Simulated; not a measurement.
Computed with DFT PBE, scalar-relativistic, plane waves, PAW. All cells share a 420 eV cutoff and Γ-centred k meshes spaced at most about 0.3 Å⁻¹ (2π included). No spin polarisation.

All energies are static (0 K, no zero-point motion).

Problem. Order these relaxed structures of Ga2GeO5 by energy, lowest first, with the energy over the lowest of them.
A.

```cif
data_structure
_symmetry_space_group_name_H-M 'P2/m'
_symmetry_Int_Tables_number 10
_cell_length_a 7.9907
_cell_length_b 3.0683
_cell_length_c 8.1997
_cell_angle_alpha 90.000
_cell_angle_beta 92.450
_cell_angle_gamma 90.000
_cell_volume 200.86
loop_
_atom_site_label
_atom_site_type_symbol
_atom_site_symmetry_multiplicity
_atom_site_Wyckoff_symbol
_atom_site_fract_x
_atom_site_fract_y
_atom_site_fract_z
_atom_site_occupancy
Ga1 Ga 1 g 0.50000 0.00000 0.50000 1
Ga2 Ga 2 n 0.35885 0.50000 0.16114 1
Ga3 Ga 1 a 0.00000 0.00000 0.00000 1
Ge1 Ge 2 n 0.15729 0.50000 0.65352 1
O1 O 1 f 0.00000 0.50000 0.50000 1
O2 O 2 n 0.64141 0.50000 0.42028 1
O3 O 2 m 0.86678 0.00000 0.23191 1
O4 O 1 e 0.50000 0.50000 0.00000 1
O5 O 2 n 0.86660 0.50000 0.91917 1
O6 O 2 m 0.62698 0.00000 0.70584 1
```

B.

```cif
data_structure
_symmetry_space_group_name_H-M 'Pmc2_1'
_symmetry_Int_Tables_number 26
_cell_length_a 3.0612
_cell_length_b 8.2152
_cell_length_c 7.9597
_cell_angle_alpha 90.000
_cell_angle_beta 90.000
_cell_angle_gamma 90.000
_cell_volume 200.17
loop_
_atom_site_label
_atom_site_type_symbol
_atom_site_symmetry_multiplicity
_atom_site_Wyckoff_symbol
_atom_site_fract_x
_atom_site_fract_y
_atom_site_fract_z
_atom_site_occupancy
Ga1 Ga 2 b 0.50000 0.58420 0.34555 1
Ga2 Ga 2 a 0.00000 0.74292 0.99797 1
Ge1 Ge 2 b 0.50000 0.89544 0.64770 1
O1 O 2 b 0.50000 0.73050 0.51855 1
O2 O 2 b 0.50000 0.68857 0.13843 1
O3 O 2 b 0.50000 0.84132 0.86416 1
O4 O 2 a 0.00000 0.01477 0.62348 1
O5 O 2 a 0.00000 0.45788 0.36416 1
```

Solution. B (0 meV/atom), A (46 meV/atom). Forms: B Pmc2_1; A P2/m. Counting O atoms around Ga and Ge (those within 1.25 times the shortest such distance or 1.15 times the sum of covalent radii; a plus sign parts nearer from farther groups; a slash parts the counts of unlike sites): B has Ga 4/5+1, Ge 4; A has Ga 4/4+2/6, Ge 4. Both come from invented guesses.

Cells relaxed within their symmetry can be saddle points. Some structure types and database cells were kept out of the candidates from the start, so a known form may be missing.
